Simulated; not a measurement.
Free-standing sheet of GaPH2 (a trial structure of the chair type), cell area 13.023 Å²:

```
CELL_PARAMETERS angstrom
3.87787 0.00000 0.00000
-1.93893 3.35833 0.00000
0.00000 0.00000 32.00000
ATOMIC_POSITIONS crystal
Ga 0.33333 0.66667 0.51235
P 0.66667 0.33333 0.48789
H 0.33333 0.66667 0.56099
H 0.66667 0.33333 0.44346
```

These are results of DFT PBE+D3(BJ), scalar-relativistic, plane waves, PAW, not measurements. Cutoff 420 eV; k points 9×9×1 on the computed 4-atom cell (Γ-centred); Gaussian smearing, width 0.02 eV; no spin polarisation. The sheet is isolated along c (Coulomb cut-off).

In an external field along +c, atoms held, its energy changes by 17.628 meV a cell at +0.2 V/Å and by -28.324 meV at −0.2 V/Å.

Question: What dipole and polarisability along c does the sheet have?

Answer: ΔE = −pF − αF²/2. The odd part gives p = −[ΔE(+F) − ΔE(−F)]/(2F) = -0.1149 e·Å a cell (-0.552 D; the two faces differ). The even part gives α = −[ΔE(+F) + ΔE(−F)]/F² = 0.2674 e·Å²/V.

Question: What thickness does that polarisability stand for?

Answer: α/(ε0·A) = 0.2674 × 180.95/13.023 = 3.72 Å. For a slab of thickness t and dielectric constant ε this equals t(1 − 1/ε), so it is the thickness over which the sheet would screen the field wholly.

Question: Predict the energy change at +0.35 V/Å.

Answer: −p·0.35 − α·0.35²/2 = 23.83 meV; the calculation gives 23.82 meV, so the response is still linear.

Cost: 4 timed runs behind this (PBE+D3(BJ) single point; inputs of 4 atoms) took 15 to 88 s of wall time each, on one thread (processor not recorded). The program was a development build.
